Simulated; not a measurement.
# I (bcc type): a relaxation

Aim: a sound relaxation of I (bcc type).

Program: an electronic-structure code. Level of theory: DFT, PBE, PAW with the program's default frozen-core files, scalar-relativistic. These are calculated values, not measurements.

1 further run of the same task is left out (set aside as unsound or not needed).

## (1) The calculation

input.yaml

```yaml
crystal:
  lattice:
    - [-2.040827551, 2.040827551, 2.040827551]
    - [2.040827551, -2.040827551, 2.040827551]
    - [2.040827551, 2.040827551, -2.040827551]
  atoms:
    - { symbol: Xx, position: [0.0, 0.0, 0.0] }
kpoints:
  mp_grid: { grid: [13, 13, 13] }
scf:
  occupations: { method: fermi_dirac, width: 0.1 }
  max_iter: 100
hamiltonian:
  xc: pbe
  pseudopotentials: { kind: paw }
output:
  forces: true
  stress: true
relax:
  f_tol: 0.005
  max_steps: 40
  cell: {}
```

Launch:

```console
dft run input.yaml --threads 1 --pin off --max-ram 2048MiB --backend cpu --events-out ev --progress --plain --runs-dir out
```

Standard output:

```text
Error: YAML parse error: error: line 7 column 17: `Xx` is not an element symbol (H … Og, case-exact)
 --> <input>:7:17
  |
5 |     - [2.040827551, 2.040827551, -2.040827551]
6 |   atoms:
7 |     - { symbol: Xx, position: [0.0, 0.0, 0.0] }
  |                 ^ `Xx` is not an element symbol (H … Og, case-exact)
8 | kpoints:
9 |   mp_grid: { grid: [13, 13, 13] }
  |
```

Run time: 0.02 s. Hardware: 1 thread of Arm Neoverse V1, shared host; peak memory 0.02 GiB.

## (2) Reading the log

The program refused the input before any cycle. Its message: «line 7 column 17: `Xx` is not an element symbol (H … Og, case-exact)»

One of the atoms is labelled with something that isn't a chemical symbol in the accepted spelling.

Fix: write the element's symbol correctly.

## (3) Again, with the input mended

Besides the cure, the input differs in scf.max_iter, output requests.

input.yaml, as its differences from that of step 1:

```diff
@@ -6,3 +6,3 @@
   atoms:
-    - { symbol: Xx, position: [0.0, 0.0, 0.0] }
+    - { symbol: I, position: [0.0, 0.0, 0.0] }
 kpoints:
@@ -11,3 +11,2 @@
   occupations: { method: fermi_dirac, width: 0.1 }
-  max_iter: 100
 hamiltonian:
@@ -18,2 +17,6 @@
   stress: true
+  write_density: true
+  write_potential: true
+  elf: true
+  volumetric_format: npy
 relax:
```

Launch:

```console
dft run input.yaml --threads 1 --pin off --max-ram 2048MiB --backend cpu --events-out ev --progress --plain --runs-dir out
```

From the output:

```text
[...]
Basis set: ecut = 420 eV, 675 PW (Γ), exchange–correlation on 48×48×48 points (8 copies of the dense FFT grid, shifted against one another)
[...]
k-points: 84 of 2197
[...]
SCF iter   1: F=—  HF=-7512.466580 eV  |F-HF|=—  |Δ(HF+E_count)|=         —  Δρ=9.52e-4  dr2=3.84e-4  ethr=1.77e-3  ⟨swp⟩=5.6  Hψ=6970  notcnv=0
preconditioner: auto → Kerker (q_TF=auto, 2.431 Å⁻¹)  [metal: Δε(μ)=0.020 eV  Ē_g=13.508 eV  σ=0.100 eV  W_gap=0.05  n_scr=12 (ndim 8)  ℏωp=16.8 eV  f_vac=0.000  D(μ)=1.72/eV (n_scr^D=12)]
SCF iter   2: F=—  HF=-7512.466559 eV  |F-HF|=—  |Δ(HF+E_count)|=   2.11e-5  Δρ=4.38e-4  dr2=3.09e-5  ethr=2.26e-6  ⟨swp⟩=2.0  Hψ=2442  notcnv=0
[...]
relax step   1: F+E_penalty+E_count = -7512.46660298 eV  Δ(F+E_penalty+E_count) = +0.000e0 eV  max|allowed force component| = 0.000e0 eV/Å  Δτ_max = 0.0000 Å  P = +1.615 GPa  Ω = 34.000 Å³  (7 SCF iters, dr2 threshold 1.00e-7 eV, accepted)
[...]
relax step   2: F+E_penalty+E_count = -7512.47509702 eV  Δ(F+E_penalty+E_count) = -8.494e-3 eV  max|allowed force component| = 0.000e0 eV/Å  Δτ_max = 0.0000 Å  P = +0.571 GPa  Ω = 35.293 Å³  energy of the carried Pulay correction = -1.614e-4 eV  (4 SCF iters, 
[...]
Basis set: ecut = 420 eV, 683 PW (Γ), exchange–correlation on 48×48×48 points (8 copies of the dense FFT grid, shifted against one another)
[...]
relax step   3: F+E_penalty+E_count = -7512.47647939 eV  Δ(F+E_penalty+E_count) = -1.382e-3 eV  max|allowed force component| = 0.000e0 eV/Å  Δτ_max = 0.0000 Å  P = +0.070 GPa  Ω = 36.043 Å³  energy of the carried Pulay correction = -2.523e-4 eV  (4 SCF iters, 
[...]
relax step   4: F+E_penalty+E_count = -7512.47649095 eV  Δ(F+E_penalty+E_count) = -1.157e-5 eV  max|allowed force component| = 0.000e0 eV/Å  Δτ_max = 0.0000 Å  P = +0.004 GPa  Ω = 36.149 Å³  energy of the carried Pulay correction = -2.650e-4 eV  (3 SCF iters, 
Basis set: ecut = 420 eV, 683 PW (Γ), exchange–correlation on 50×50×50 points (8 copies of the dense FFT grid, shifted against one another)
[...]
SCF iter   5: F=—  HF=-7512.476728 eV  |F-HF|=—  |Δ(HF+E_count)|=   1.32e-9  Δρ=2.69e-7  dr2=3.58e-11  ethr=2.63e-12  ⟨swp⟩=2.0  Hψ=1390  notcnv=0
SCF iter   6: F=-7512.476728 eV  HF=-7512.476728 eV  |F-HF|=0.00e0  |Δ(HF+E_count)|=  3.64e-11  Δρ=4.78e-8  dr2=4.87e-13  ethr=1.00e-12  ⟨swp⟩=6.8  Hψ=5215  notcnv=0
[...]
relax step   5: F+E_penalty+E_count = -7512.47672807 eV  Δ(F+E_penalty+E_count) = -2.371e-4 eV  max|allowed force component| = 0.000e0 eV/Å  Δτ_max = 0.0000 Å  P = -0.002 GPa  Ω = 36.149 Å³  stress off target by 1.98e-3 GPa  SCF on the basis re-selected at thi
[...]
SCF converged after 6 iterations
Free energy (F): -7512.476728 eV
[...]
E sigma→0 (E₀):  -7512.447523 eV
[...]
Fermi energy:    6.978658 eV
[...]
  P = ⅓ Tr σ = -0.0020 GPa (-0.020 kbar)
[...]
--- Relaxed structure (4 steps of the walk, 4 accepted, 1 SCFs on fresh bases) ---
[...]
```

Run time: 9.2 s. Hardware: 1 thread of Arm Neoverse V1, shared host; peak memory 0.32 GiB.

## (4) Summary of results

| quantity | value |
| --- | --- |
| first try | refused |
| cause | no such element symbol |
| second try | converged |
| energy (zero set by the potentials) | -7512.4767 eV |
| pressure | 0.00 GPa |
| gap on the mesh | none (metal on this mesh) |
| largest force | 0.000 eV/Å |

**Reading.** The second try converges.
